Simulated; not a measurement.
All numbers below come from DFT PBE, scalar-relativistic, plane waves, PAW. Settings: cutoff 420 eV, Γ-centred meshes spaced at most about 0.3 Å⁻¹, and about 0.25 Å⁻¹ or finer for metals (2π included), Gaussian smearing. No spin polarisation in the final relaxations.

Each of these unrelaxed guesses is relaxed in cell and atoms within its symmetry. A guess keeps its type if space group and coordination stay and the shape of the cell changes little (axis ratios within about 15 %, angles within 6°); the volume may change.

1. NaCd3Te3

```cif
data_structure
_symmetry_space_group_name_H-M 'Pm-3m'
_symmetry_Int_Tables_number 221
_cell_length_a 5.5826
_cell_length_b 5.5826
_cell_length_c 5.5826
_cell_angle_alpha 90.000
_cell_angle_beta 90.000
_cell_angle_gamma 90.000
_cell_volume 173.98
loop_
_atom_site_label
_atom_site_type_symbol
_atom_site_symmetry_multiplicity
_atom_site_Wyckoff_symbol
_atom_site_fract_x
_atom_site_fract_y
_atom_site_fract_z
_atom_site_occupancy
Na1 Na 1 a 0.00000 0.00000 0.00000 1
Cd1 Cd 3 d 0.00000 0.50000 0.00000 1
Te1 Te 3 c 0.50000 0.00000 0.50000 1
```

2. LiSiS3

```cif
data_structure
_symmetry_space_group_name_H-M 'P6_3/mmc'
_symmetry_Int_Tables_number 194
_cell_length_a 6.0279
_cell_length_b 6.0279
_cell_length_c 5.0634
_cell_angle_alpha 90.000
_cell_angle_beta 90.000
_cell_angle_gamma 120.000
_cell_volume 159.33
loop_
_atom_site_label
_atom_site_type_symbol
_atom_site_symmetry_multiplicity
_atom_site_Wyckoff_symbol
_atom_site_fract_x
_atom_site_fract_y
_atom_site_fract_z
_atom_site_occupancy
Li1 Li 2 d 0.33333 0.66667 0.75000 1
Si1 Si 2 a 0.00000 0.00000 0.00000 1
S1 S 6 h 0.83333 0.66667 0.75000 1
```

3. Li7Sb

```cif
data_structure
_symmetry_space_group_name_H-M 'P-6m2'
_symmetry_Int_Tables_number 187
_cell_length_a 5.8421
_cell_length_b 5.8421
_cell_length_c 4.7065
_cell_angle_alpha 90.000
_cell_angle_beta 90.000
_cell_angle_gamma 120.000
_cell_volume 139.11
loop_
_atom_site_label
_atom_site_type_symbol
_atom_site_symmetry_multiplicity
_atom_site_Wyckoff_symbol
_atom_site_fract_x
_atom_site_fract_y
_atom_site_fract_z
_atom_site_occupancy
Li1 Li 3 j 0.99961 0.49980 0.00000 1
Li2 Li 3 k 0.16493 0.83507 0.50000 1
Li3 Li 1 f 0.66667 0.33333 0.50000 1
Sb1 Sb 1 a 0.00000 0.00000 0.00000 1
```

4. CdGe2P2

```cif
data_structure
_symmetry_space_group_name_H-M 'P4/mmm'
_symmetry_Int_Tables_number 123
_cell_length_a 4.2835
_cell_length_b 4.2835
_cell_length_c 6.4218
_cell_angle_alpha 90.000
_cell_angle_beta 90.000
_cell_angle_gamma 90.000
_cell_volume 117.83
loop_
_atom_site_label
_atom_site_type_symbol
_atom_site_symmetry_multiplicity
_atom_site_Wyckoff_symbol
_atom_site_fract_x
_atom_site_fract_y
_atom_site_fract_z
_atom_site_occupancy
Cd1 Cd 1 a 0.00000 0.00000 0.00000 1
Ge1 Ge 2 h 0.50000 0.50000 0.85768 1
P1 P 2 g 0.00000 0.00000 0.37497 1
```

5. Ge3Cl

```cif
data_structure
_symmetry_space_group_name_H-M 'P6_3/mmc'
_symmetry_Int_Tables_number 194
_cell_length_a 6.8650
_cell_length_b 6.8650
_cell_length_c 5.6570
_cell_angle_alpha 90.000
_cell_angle_beta 90.000
_cell_angle_gamma 120.000
_cell_volume 230.89
loop_
_atom_site_label
_atom_site_type_symbol
_atom_site_symmetry_multiplicity
_atom_site_Wyckoff_symbol
_atom_site_fract_x
_atom_site_fract_y
_atom_site_fract_z
_atom_site_occupancy
Ge1 Ge 6 h 0.33310 0.16655 0.75000 1
Cl1 Cl 2 d 0.66667 0.33333 0.25000 1
```

Question: Which guesses survive the relaxation?

Answer: Guesses 1, 2 and 3 keep their type.

```tsv
guess	kept	start group	end group	V start (Å³/atom)	V end	b/a and c/a, end over start	nearest neighbours start	nearest neighbours end
1	yes	Pm-3m	Pm-3m	24.9	31.5	1.00, 1.00	Cd 6, Na 6, Te 4	Cd 6, Na 6, Te 4
2	yes	P6_3/mmc	P6_3/mmc	15.9	20.3	1.00, 1.11	Li 12, S 2, Si 6	Li 12, S 2, Si 6
3	yes	P-6m2	P-6m2	17.4	18.8	1.00, 0.97	Li 12, Sb 12	Li 12, Sb 12
4	no	P4/mmm	P4/mmm	23.6	20.3	1.00, 1.64	Cd 2, Ge 1, P 1	Cd 14, Ge 4, P 1
5	no	P6_3/mmc	P6_3/mmc	28.9	23.4	1.00, 0.59	Cl 12, Ge 12	Cl 6, Ge 4
```

Neighbours count within 15 % of an atom's shortest distance; end groups are read at 0.02 Å (0.05 Å in metals).

Spin–orbit coupling, which can matter for Sb and Te, is left out. In NaCd3Te3 Pm-3m an odd number of electrons in the primitive cell allows no gap without spin; a larger cell or a magnetic state could open one. A magnetic state wasn't ruled out in cells without spin, among them NaCd3Te3 Pm-3m, LiSiS3 P6_3/mmc. Cells relaxed within their symmetry can be saddle points.

Run times: 5 of the runs behind this (PBE cell relaxation; inputs of 5 to 10 atoms) needed 29 s to 1.9 min of wall time each (median 44 s), on one thread of various Arm Neoverse and Intel Xeon processors. Launch command of the longest: `dft run input.yaml --threads 1 --pin off --max-ram 2048MiB --backend cpu --events-out ev --progress --plain --runs-dir out`. The hosts were shared with other jobs. The program was a development build.
